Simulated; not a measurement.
A free-standing honeycomb monolayer of BeTe was relaxed with 5 functionals, cell and atoms free, the symmetry of the start kept (meshes: PBE 12×12×1, r2SCAN 6×6×1, PBEsol 6×6×1, LDA 6×6×1, HSE06 6×6×1). Values at 0 K without nuclear motion; spin polarisation is off, and the phase may be a hypothetical one.

The r2SCAN result:
```cif
data_structure
_symmetry_space_group_name_H-M 'P 1'
_symmetry_Int_Tables_number 1
_cell_length_a 4.0229
_cell_length_b 4.0229
_cell_length_c 24.6000
_cell_angle_alpha 90.000
_cell_angle_beta 90.000
_cell_angle_gamma 120.000
_cell_volume 344.79
loop_
_atom_site_label
_atom_site_type_symbol
_atom_site_fract_x
_atom_site_fract_y
_atom_site_fract_z
_atom_site_occupancy
Be1 Be 0.33333 0.66667 0.33329 1
Te1 Te 0.66667 0.33333 0.33338 1
```
The sheet repeats along a and b alone.

The sheet's in-plane cell has a = 4.023 Å, b = 4.023 Å (γ = 120.0°), and its outermost atoms lie 0.00 Å apart along the normal. Be is surrounded by 3 Te at 2.32 Å; Te is surrounded by 3 Be at 2.32 Å.

(1) What lattice does PBE give?

(2) What lattice does HSE06 give?

(3) Held at the r2SCAN cell, what mean stress do LDA and PBE find, and does its sign point to their own minimum?

Results:

(1) a = 4.028 Å; the area differs by +0.2 % from r2SCAN's. Around Be lie 3 Te at 2.33 Å; around Te lie 3 Be at 2.33 Å.

(2) a = 4.009 Å; the area differs by -0.7 % from r2SCAN's. Be has 3 Te at 2.31 Å; Te has 3 Be at 2.31 Å.

(3) Yes. LDA -1.17 N/m, and its relaxed area is -3.1 % from r2SCAN's; PBE +0.09 N/m, and its relaxed area is +0.2 % from r2SCAN's. Compression counts positive, so a positive stress asks for a larger cell.

Time and hardware: 7 timed runs behind this (inputs of 2 atoms) took 4 to 95 s of wall time each (median 25 s), on 2 threads of AMD EPYC 7R13 (Zen 3), plus one NVIDIA H100 GPU for 5 of the runs. Of these: LDA single point, 4 s on 2 threads; HSE06 relaxation, 95 s on one NVIDIA H100 GPU, with 2 threads. The times give a sense of scale, and aren't a controlled comparison. The hosts were shared with other jobs. The program was a development build.
